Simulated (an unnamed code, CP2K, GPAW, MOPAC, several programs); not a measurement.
## In2SbAs (ordering on zincblende) from semi-empirical methods to plane-wave DFT

In2SbAs as one 4-atom ordering (R3m) on the zincblende lattice, relaxed with r2SCAN in the unnamed code, was computed with several methods. Space group R3m (No. 160), trigonal; a = 4.482 Å, c = 21.959 Å in the conventional setting, 31.84 Å³ an atom. As has 4 In at 2.65–2.71 Å; Sb has 4 In at 2.79–2.84 Å; In has 3 As at 2.71 Å and 1 Sb at 2.84 Å; In has 1 As at 2.65 Å and 3 Sb at 2.79 Å. Note: simulated data, non-magnetic, for a generated structure that need not be the stable one.

```
As Sb In
1.0
     2.24124    1.29398    7.31968
    -2.24124    1.29398    7.31968
     0.00000   -2.58796    7.31968
As Sb In
1 1 2
Cartesian
  0.0000 0.0000 -0.0079
  0.0000 0.0000 10.9912
  0.0000 0.0000 13.8279
  0.0000 0.0000 2.6376
```

Gaps and times are for a single point on this cell; volume and bulk modulus come from each method's own relaxation or energy curve at fixed shape, which is too stiff where a cell has free coordinates or axes. Times are rough, from shared hosts (Arm Neoverse V1), and each method has its own mesh and cell size. A double dagger marks a value from a curve with shape and coordinates held. PM6 (MOPAC), PM7 (MOPAC) treat a cluster of cells at its zone centre, which samples few k points: where these miss a band edge, the gap comes out too large for that reason alone. Gaps from k meshes are read at a limited set of points (mesh, symmetry points, PBE's band edges), so each method's own least gap may be somewhat smaller. xTB and the PM methods were fitted mostly to molecules, and can miss a solid's gap by electronvolts. Minimal bases can be far off for gaps. d marks a direct gap, i an indirect one (no mark: not told apart), a dash a value that wasn't computed or didn't pass its checks.

```json
{"method": "light PBE (260 eV and a coarse mesh)", "kind": "light plane-wave", "gap (eV)": "overlap 0.03", "own volume (Å³/atom)": "–", "bulk modulus (GPa)": "–", "atoms computed": "4", "processor time": "4.8 s"}
{"method": "PBE/single zeta (GPAW)", "kind": "small basis", "gap (eV)": "0", "own volume (Å³/atom)": "–", "bulk modulus (GPa)": "–", "atoms computed": "4", "processor time": "–"}
{"method": "PBE", "kind": "semilocal", "gap (eV)": "overlap 0.03", "own volume (Å³/atom)": "33.04", "bulk modulus (GPa)": "42‡", "atoms computed": "4", "processor time": "20 s"}
{"method": "PM7 (MOPAC)", "kind": "semi-empirical", "gap (eV)": "5.36", "own volume (Å³/atom)": "–", "bulk modulus (GPa)": "–", "atoms computed": "108", "processor time": "–"}
{"method": "PBE/SZV (CP2K)", "kind": "small basis", "gap (eV)": "0", "own volume (Å³/atom)": "34.06‡", "bulk modulus (GPa)": "44‡", "atoms computed": "4", "processor time": "–"}
{"method": "PM6 (MOPAC)", "kind": "semi-empirical", "gap (eV)": "4.53", "own volume (Å³/atom)": "–", "bulk modulus (GPa)": "–", "atoms computed": "108", "processor time": "–"}
{"method": "r2SCAN", "kind": "semilocal", "gap (eV)": "0", "own volume (Å³/atom)": "31.84", "bulk modulus (GPa)": "50‡", "atoms computed": "4", "processor time": "38 s"}
{"method": "PBE/DZVP (CP2K)", "kind": "small basis", "gap (eV)": "overlap 0.03", "own volume (Å³/atom)": "33.39‡", "bulk modulus (GPa)": "42‡", "atoms computed": "4", "processor time": "–"}
```

Volumes against r2SCAN's: PBE +3.8 %.

Runs without a result: GFN1-xTB (tblite) (single point), GFN2-xTB (tblite) (single point).

With PBE and r2SCAN the bands overlap or touch, or nearly. Semilocal functionals can close a real gap, so this doesn't show a metal; small gaps of other methods may in turn close between the points read or with spin-orbit coupling, and the solid may be a semimetal.

Spin-orbit coupling is left out, which matters wherever the heavy atoms make up the band edges.
